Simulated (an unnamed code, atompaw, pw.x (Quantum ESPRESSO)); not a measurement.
## osmium: does the PAW (atompaw) potential hold in the solid?

* Element: Os (Z = 76)
* Generator: atompaw 4.2.0.5
* Type: PAW
* Functional: LDA (PW92)
* Relativity: scalar-relativistic
* Frozen core: [Kr] 4d10 4f14
* Valence charge: 16
* Reference configuration: 5s2 5p6 5d6 6s2 6p0
* Partial waves: 5s (bound): rc 1.75 bohr; 6s (bound): rc 1.75 bohr; 5p (bound): rc 1.75 bohr; 6p (bound, empty): rc 1.70 bohr; 5d (bound): rc 1.40 bohr; 5d channel at 3.65 Ry: rc 1.40 bohr
* Local potential: bessel scheme, radius 1.20 bohr
* Core correction: smooth core density matched at 1.30 bohr
* Augmentation charge: sinc compensation charge, radius 1.65 bohr; PAW radius 1.75 bohr; waves and projectors: custom polynom vanderbiltortho

Atomic tests: cutoffs needed: 40 Ry and 70 Ry (the cutoffs (Ry, on a coarse ladder) from which the occupation-weighted sum of valence levels, in a spherical-Bessel basis at the reference potential, stays within 10 and 1 mRy of its value at 400 Ry); ghost test: no extra level below or beside the all-electron valence levels (s, p, d, f tested) (spherical-Bessel basis up to 400 Ry, 20 bohr box); lowest eigenvalue of the overlap operator: 0.47 (s channel).

Crystal test: fcc Os in pw.x 7.5, no spin, 15³ k-points, Fermi–Dirac smearing 0.01 Ry, cutoffs 85/850 Ry. The reference is all-electron LAPW (unnamed code) with the same functional, mesh and smearing; V0 and B0 come from Birch–Murnaghan fits to the pressures at five volumes. Errors are pseudo minus all-electron; Δ is the rms difference of the E(V) curves that follow from these fits, minima aligned, over ±6 % about the mean V0. Mesh and smearing are coarse, so the numbers serve the comparison and aren't converged zero-temperature values; the lattice is a test structure that the element need not adopt.

All-electron: a0 = 3.803 Å (V0 = 13.75 Å³/atom), B0 = 438.1 GPa.

How far does the potential miss the all-electron equation of state?

mean pressure error (GPa): -3.97; a0 (Å): 3.791; a0 error (%): -0.30; B0 error (%): +0.6; Δ (meV/atom): 11.9.

```
V (Å³/atom)  P all-electron (GPa)  P pseudo (GPa)
     13.048                 25.89           21.07
     13.392                 12.24            7.90
     13.735                  0.40           -3.51
     14.078                 -9.85          -13.38
     14.422                -18.72          -21.96
```

At the middle volume, how do free energy and pressure move when the wave cutoff is lowered (ecutrho held at 850 Ry)?

```csv
cutoff (Ry),shift of F (meV/atom),shift of P (GPa)
38,+89.3,-5.10
51,+23.7,-0.43
68,+4.1,-0.40
```

The run at the middle volume (120 k-points, 8 iterations) took about 20 s on one core of a shared host (AMD EPYC 9R45 96-Core Processor, 96 threads, 376 GiB, load 75).
